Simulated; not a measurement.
# Equation of state of germanium, dhcp

Level of theory: DFT, LDA (PW92), plane waves (420 eV) with PAW, scalar-relativistic. The PAW files were generated under PBE, with cores re-solved for the functional.

The cell is scaled uniformly from the relaxed one, with fractional coordinates and shape fixed. Energies are extrapolated to zero smearing, pressures are those at the given smearing. Magnetic state: spin not included.

```tsv
V (Å³/atom)	E − E₀ (meV/atom)	P (GPa)
15.886	80.2	13.05
16.608	33.9	7.82
17.330	8.6	3.63
18.052	0.1	0.26
18.775	5.2	-2.48
19.497	21.4	-4.70
20.219	46.6	-6.50
```

(1) Fit a third-order Birch-Murnaghan equation.

## Answers

(1) V₀ = 18.12 Å³/atom, B₀ = 74 GPa, B₀′ = 4.2.

Time and hardware: 7 timed runs behind this (inputs of 4 atoms) needed 4.9 to 8.3 s of wall time each (median 5.6 s), on 2 threads of Arm Neoverse V1. The hosts were shared, and the program was a development build.
